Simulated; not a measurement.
Cu Kα1 powder pattern (kinematic, no thermal factors).
2θ (°) (relative intensity): 18.93 (1), 29.56 (100), 30.90 (2), 34.16 (9), 34.47 (5), 38.41 (1), 39.34 (6), 42.43 (2), 46.72 (4), 46.96 (1), 49.09 (17), 49.32 (35), 53.07 (3), 58.35 (22), 58.76 (11), 61.36 (3), 64.64 (2), 70.09 (2), 71.95 (4), 72.68 (2), 75.18 (2), 75.72 (1), 77.80 (1), 79.65 (4), 80.00 (8), 80.33 (3), 80.51 (2)

The pattern is computed from a structure relaxed with DFT PBE, scalar-relativistic, plane waves, PAW. No spin polarisation. Its elements are O, S, Zn.

Question: Give the structure.

Answer: Zn4S3O.
Space group I-42m (No. 121). a = 5.245 Å, b = 5.245 Å, c = 10.399 Å, α = 90.00°, β = 90.00°, γ = 90.00°
```
atom  site  symmetry       x       y       z
  Zn    8i       ..m  0.2764  0.2764  0.3852
   S    4d      -4.. 0.5000  0.0000  0.2500
   S    2b      -42m  0.5000  0.5000  0.0000
   O    2a      -42m  0.0000  0.0000  0.0000
```

A pattern alone doesn't exclude other cells with like lines; this is the one computed.

The cell was found from a structure generator's guess, not taken from experiment.

Wall times with 8 atoms in the input, where recorded: PBE cell relaxation, 55 s; PBE single point, 4 min. They ran on one thread of Intel Xeon Platinum 8488C (Sapphire Rapids). This isn't a like-for-like benchmark. The hosts were shared, so the times are rough. The program was a development build.
